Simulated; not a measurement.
An ordered 4-atom cell of Ba2SO on the rocksalt lattice (P4/mmm) at its r2SCAN geometry, run in a plane-wave code at 2 levels of theory. No magnetic order. The prototype was imposed, so other structures may be more stable.

The PBE+SOC input:
```yaml
crystal:
  lattice:
    - [4.2930151437, 0.0, 0.0]
    - [0.0, 4.2930151437, 0.0]
    - [0.0, 0.0, 6.0775336384]
  atoms:
    - { symbol: O, position: [0.0, 0.0, 0.0] }
    - { symbol: Ba, position: [0.0, 0.0, 0.5] }
    - { symbol: S, position: [0.5, 0.5, 0.5] }
    - { symbol: Ba, position: [0.5, 0.5, 0.0] }
kpoints:
  mp_grid: { grid: [6, 6, 4] }
  band_path:
    path:
      - [0.0, 0.0, 0.0]
      - [0.0, 0.5, 0.0]
      - [0.5, 0.5, 0.0]
      - [0.0, 0.0, 0.5]
      - [0.0, 0.5, 0.5]
      - [0.5, 0.5, 0.5]
    npoints: 1
hamiltonian:
  xc: pbe
scf:
  occupations: { method: fixed }
  n_extra_bands: 10
magnetization:
  noncollinear: true
  spin_orbit: true
output:
  forces: true
  stress: true
  eigenvalues: true
```

Main results, then, where recorded, the levels near the gap in eV from the Fermi energy (columns number the bands from 0), one row a point of the path (Γ, X, M, Z, R, A):
```
Crystal: 4 atoms, lattice volume = 112.009 Å³
Symmetry: 16 space group operations + 16 with time reversal
Magnetic group: BNS 123.340 (UNI 1000)
```
```
Basis set: ecut = 420 eV, 2173 PW (Γ)
Bands: 42, of which v1, the nominal top of the filled ones, is band 32 counted from 1 (31 counted from 0)
k-points: 30 of 144
Free energy (F): -13384.139827 eV
Fermi energy:    6.844543 eV
--- Stress (GPa, compression-positive) ---
        0.353309       0.000000       0.000000
        0.000000       0.353309       0.000000
        0.000000       0.000000       0.357000
  P = ⅓ Tr σ = 0.3545 GPa (3.545 kbar)
```
```tsv
band_24	band_25	band_26	band_27	band_28	band_29	band_30	band_31	band_32	band_33	band_34	band_35	band_36	band_37
-0.662	-0.662	-0.076	-0.076	-0.058	-0.058	0.000	0.000	1.610	1.610	2.845	2.845	3.752	3.752
-1.078	-1.078	-0.986	-0.986	-0.624	-0.624	-0.230	-0.230	3.598	3.598	4.618	4.618	4.694	4.694
-0.735	-0.735	-0.107	-0.107	-0.042	-0.042	-0.019	-0.019	1.744	1.744	1.744	1.744	4.758	4.758
-0.778	-0.778	-0.774	-0.774	-0.125	-0.125	-0.057	-0.057	1.955	1.955	3.143	3.143	3.939	3.939
-2.063	-2.063	-0.990	-0.990	-0.822	-0.822	-0.692	-0.692	4.561	4.561	4.916	4.916	5.353	5.353
-0.882	-0.882	-0.670	-0.670	-0.251	-0.251	-0.145	-0.145	3.434	3.434	3.437	3.437	4.420	4.420
```

The PBE+SOC gap is direct at Γ: 1.61 eV.

Task: Another run on the same cell gave
```
Basis set: ecut = 500 eV, 2839 PW (Γ)
Bands: 21, of which v1, the nominal top of the filled ones, is band 16 counted from 1 (15 counted from 0)
k-points: 30 of 144
Free energy (F): -13410.174395 eV
Fermi energy:    6.597626 eV
--- Stress (GPa, compression-positive) ---
       -0.005270       0.000000       0.000000
        0.000000      -0.005270       0.000000
        0.000000       0.000000      -0.003499
  P = ⅓ Tr σ = -0.0047 GPa (-0.047 kbar)
```
```tsv
band_12	band_13	band_14	band_15	band_16	band_17	band_18
-0.747	-0.048	-0.002	-0.002	1.962	3.413	4.212
-1.074	-0.928	-0.588	-0.189	3.987	5.062	5.163
-0.746	-0.044	-0.044	0.000	2.091	2.091	5.340
-0.857	-0.731	-0.058	-0.058	2.325	3.532	4.494
-2.083	-0.941	-0.779	-0.654	4.995	5.377	5.812
-0.984	-0.628	-0.157	-0.157	3.818	3.818	4.886
```
Which level of theory and mesh gave it?

Result: It is r2SCAN, on 6×6×4; the blocks that differ from the first input, but for the band path:
```yaml
hamiltonian:
  xc: r2scan
scf:
  occupations: { method: fixed }
  n_extra_bands: 5
```
(magnetization left out)
With r2SCAN the valence top lies at M and the conduction bottom at Γ, 1.962 eV higher; the smallest vertical gap, at Γ, is 1.964 eV. Least and direct gap differ so little that the kind isn't settled. The mean stress is close to zero (0.00 GPa).

Totals of different functionals, or with and without spin-orbit coupling, can't be compared.

Only the levels marked +SOC include spin-orbit coupling.

Timing: 5 timed runs behind this (inputs of 4 atoms) took 8.9 to 41 s of wall time each (median 23 s), on 2 threads (processor not recorded). Of these: PBE band structure, 8.9 s; r2SCAN single point, 13 s; PBE relaxation, 23 s; r2SCAN relaxation, 34 s. Each time covers all that its run computed. The program was a development build.
